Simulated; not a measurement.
Theory: DFT PBE, scalar-relativistic, plane waves, PAW. All cells share a 420 eV cutoff and Γ-centred k meshes spaced at most about 0.3 Å⁻¹ (about 0.25 or finer for metals, 2π included). No spin polarisation in the final relaxations.

Temperature and zero-point effects are left out.

Two forms of V3S were relaxed alike.

A.

Space group Fm-3m (No. 225). a = 5.836 Å, b = 5.836 Å, c = 5.836 Å, α = 90.00°, β = 90.00°, γ = 90.00°
| atom | site | symmetry | x | y | z |
| --- | --- | --- | --- | --- | --- |
| V | 4b | m-3m | 0.5000 | 0.0000 | 0.0000 |
| V | 8c | -43m | 0.2500 | 0.7500 | 0.7500 |
| S | 4a | m-3m | 0.0000 | 0.0000 | 0.0000 |

B.

Space group Pm-3n (No. 223). a = 4.600 Å, b = 4.600 Å, c = 4.600 Å, α = 90.00°, β = 90.00°, γ = 90.00°
```json
{"atom": "V", "site": "6c", "symmetry": "-4m.2", "x": "0.2500", "y": "0.0000", "z": "0.5000"}
{"atom": "S", "site": "2a", "symmetry": "m-3.", "x": "0.0000", "y": "0.0000", "z": "0.0000"}
```

Question: Which would you expect to be lower, and how large is the difference?

Answer: B is lower, by 0.39 eV/atom. A has the BiF3 (D0_3) type, space group Fm-3m (No. 225), 12.4 Å³/atom and no gap on its mesh; B has space group Pm-3n (No. 223), 12.2 Å³/atom and no gap. Counting V atoms around S (those within 1.25 times the shortest such distance or 1.15 times the sum of covalent radii, 1.27 where that leaves under three; a plus sign parts nearer from farther groups), A has S 8+6 and B has S 12. In A, V on a site of symmetry m-3m has 8 V at 2.53 Å and 6 S at 2.92 Å; around V on a site of symmetry -43m lie 4 S at 2.53 Å, 4 V at 2.53 Å and 6 V at 2.92 Å; around S lie 8 V at 2.53 Å and 6 V at 2.92 Å. In B, around V lie 2 V at 2.30 Å, 4 S at 2.57 Å and 8 V at 2.82 Å; S is surrounded by 12 V at 2.57 Å. Both come from invented guesses. The part of the Crystallography Open Database at hand lists V3S in space group No. 121, which no cell shown has.

In Fm-3m an odd number of electrons in the primitive cell allows no gap without spin; a larger cell or a magnetic state could open one. No Hubbard U is applied to the 3d shell of V. Trial moments died out on the coarse mesh in Fm-3m and Pm-3n; another magnetic start might hold. Cells relaxed within their symmetry can be saddle points.

Wall-clock times with 4 to 8 atoms in the input, where recorded: PBE single point (2 runs), 11 to 23 s each; PBE cell relaxation (2 runs), 49 to 93 s each. They ran on one thread of Intel Xeon at 2.5 GHz (Skylake/Cascade Lake). Launch command: `dft run input.yaml --threads 1 --pin off --max-ram 2560MiB --backend cpu --events-out ev --progress --plain --runs-dir out`. The times give a sense of scale, and aren't a controlled comparison. The hosts were shared with other jobs. The program was a development build.
